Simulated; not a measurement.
Notes on CaB₂Rh₂

```
CELL_PARAMETERS angstrom
0.00000 4.63691 2.95462
0.00000 -4.63691 2.95462
5.26493 0.00000 -2.95462
ATOMIC_POSITIONS crystal
Rh 0.36990 0.36990 0.73980
Rh 0.63010 0.63010 0.26020
Rh 0.38010 0.88010 0.76020
Rh 0.11990 0.61990 0.23980
Ca 0.00000 0.00000 0.00000
Ca 0.75000 0.25000 0.50000
B 0.32800 0.67200 0.00000
B 0.67200 0.32800 0.00000
B 0.42200 0.57800 0.50000
B 0.07800 0.92200 0.50000
```

Method: PBE, no spin polarisation; PAW, plane waves to 420 eV, 6×6×6 Γ-centred mesh, fermi-dirac occupations (width 0.1 eV), atoms fixed.

What does the stress say?

The pressure is 2.3 GPa (compression positive), so with the atoms held at these fractions the cell would first expand. The principal stresses 1.3, 2.5, 3.0 GPa differ, so its shape would change too.

How is the charge shared?

Bader charges in e: Ca +1.41, B -0.10, Rh -0.61. In the mean Ca gives up most and Rh takes most.

Is it stable against the elements?

-0.61 eV an atom against the elements' usual phases (free molecules for gases, crystals otherwise, with no correction for O₂ or N₂), so it is bound against them; other compounds may still compete. Relaxing would lower it.

Which atom feels the largest force, and which way?

The largest is on B7 (and as large on other atoms): 0.43 eV/Å, components (0.00, -0.43, 0.00). It makes 70° with the line to a nearest neighbour, Rh3 at 2.07 Å.

What happens at the Fermi level?

It is a metal, with about 1.4 states/eV a cell as the mean within 0.25 eV of the Fermi level, mostly B p (41 %) and Rh d (36 %).

Origin: a known structure type with other elements, at an estimated volume, so it need not be a known compound.

The run behind this (10 atoms in its input) took 2 min of wall time on one thread (processor not recorded). The program was a development build.
